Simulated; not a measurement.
# A Se vacancy in rocksalt PbSe, 63 atoms, charge +2

All numbers come from an electronic-structure code (PAW, plane waves, no spin–orbit coupling) at the single k point (¼, ¼, ¼) without its symmetry partners. The atoms were relaxed with PBEsol in a fixed cell; other functionals are single points on those atoms unless said otherwise. The valence top and gap of the host come from the perfect supercell at Γ, which can miss a band edge that doesn't fold there, PBEsol gap 0.11 eV, HSE06 gap 0.71 eV, r²SCAN gap 0.52 eV. The charge correction uses an assumed dielectric constant of 210.

Relaxed structure:

```xyz
63
Lattice="12.2000 0.0000 0.0000 0.0000 12.2000 0.0000 0.0000 0.0000 12.2000" Properties=species:S:1:pos:R:3 pbc="T T T"
Se    3.0536    0.0026    0.0045
Se    3.0535    0.0031    6.1045
Se    3.0536    6.1028    0.0040
Se    9.1535    0.0031    0.0042
Se    9.1535    0.0032    6.1042
Se    9.1535    6.1032    0.0043
Se    9.1534    6.1032    6.1043
Se   12.1989    3.0489   12.1881
Se    0.0093    3.0584    6.0845
Se    0.0212    9.1362    0.0013
Se    0.0345    9.1220    6.1010
Se    6.0861    3.0696    0.0073
Se    6.0728    3.0842    6.1076
Se    6.1084    9.1570    0.0203
Se    6.0980    9.1477    6.1240
Se   12.1983   12.1875    3.0498
Se    0.0214    0.0006    9.1371
Se    0.0081    6.0839    3.0588
Se    0.0353    6.1005    9.1223
Se    6.0856    0.0055    3.0715
Se    6.1086    0.0185    9.1589
Se    6.0715    6.1057    3.0866
Se    6.0989    6.1222    9.1502
Se    3.0313    3.0632    3.0647
Se    3.0542    3.0791    9.1284
Se    3.0529    9.1266    3.0809
Se    3.0758    9.1429    9.1444
Se    9.1349    3.0506    3.0517
Se    9.1541    3.0683    9.1389
Se    9.1529    9.1379    3.0697
Se    9.1721    9.1556    9.1570
Pb   12.1805   12.1862   12.1868
Pb   12.1487   12.1712    6.0889
Pb   12.1487    6.0883   12.1705
Pb   12.0209    6.0671    6.0663
Pb    6.1263    0.0190    0.0214
Pb    6.1581    0.0346    6.1192
Pb    6.1580    6.1171    0.0378
Pb    6.2859    6.1387    6.1424
Pb    3.0384    2.9974   12.1803
Pb    3.0170    2.8712    6.0772
Pb    3.0683    9.2076    0.0279
Pb    3.0895    9.3350    6.1313
Pb    9.1361    3.0307   12.1904
Pb    9.1210    2.9982    6.0926
Pb    9.1707    9.1749    0.0177
Pb    9.1856    9.2077    6.1155
Pb    3.0377   12.1791    2.9991
Pb    3.0690    0.0264    9.2094
Pb    3.0150    6.0758    2.8718
Pb    3.0919    6.1299    9.3359
Pb    9.1352   12.1893    3.0318
Pb    9.1713    0.0163    9.1763
Pb    9.1192    6.0916    2.9995
Pb    9.1876    6.1143    9.2088
Pb   12.1591    3.0129    3.0132
Pb   12.1913    3.0373    9.1467
Pb   12.1899    9.1464    3.0379
Pb    0.0146    9.1619    9.1625
Pb    6.0920    3.0437    3.0456
Pb    6.1170    3.0589    9.1703
Pb    6.1152    9.1680    3.0613
Pb    6.1477    9.1927    9.1948
```

Chemical potentials μ are those of reference phases of the elements at zero temperature by the same functional (the usual solids, diamond for C, grey Sn, and the molecules H2, N2, O2, F2, Cl2, Br2 and S8).

```
functional  E(defect) − E(host) − Σ nμ + q·E_VBM (eV)  monopole (eV)  alignment (eV)  formation energy at E_F = VBM (eV)  moment (μB)              wall time, shared host
    PBEsol                                       2.34           0.03           -0.49                                1.88  0 (no spin)  7.8 s on NVIDIA GB200 (relaxation)
     HSE06                                       2.03           0.03           -0.47                                1.59  0 (no spin)                56 s on NVIDIA GB200
    r²SCAN                                       2.48           0.03           -0.49                                2.02  0 (no spin)               5.6 s on NVIDIA GB200
```

Question: How does the monopole term follow by hand for this cubic cell?

Answer: q²·α·e²/(4πε₀)/(2εL) with the Madelung constant α = 2.837 and e²/4πε₀ = 14.40 eV·Å: 4 × 2.837 × 14.40 / (2 × 210 × 12.200) = 0.03 eV.

HSE06 one-electron levels near the gap (the ten most localised at most), from the host's valence top, not corrected for the charge's images:

| level (eV) | spin | filling | atoms sharing it | element of the atom with most weight |
| --- | --- | --- | --- | --- |
| 0.72 | both | 0.00 | 13.9 | Pb |

r²SCAN one-electron levels near the gap (the ten most localised at most), from the host's valence top, not corrected for the charge's images:

```tsv
level (eV)	spin	filling	atoms sharing it	element of the atom with most weight
0.42	both	0.00	14.2	Pb
```

All elements are taken at their own reference at once; growth conditions shift these energies, within the limits that competing phases set.

One k point and a cell of this size can leave errors of several tenths of an eV in such numbers.
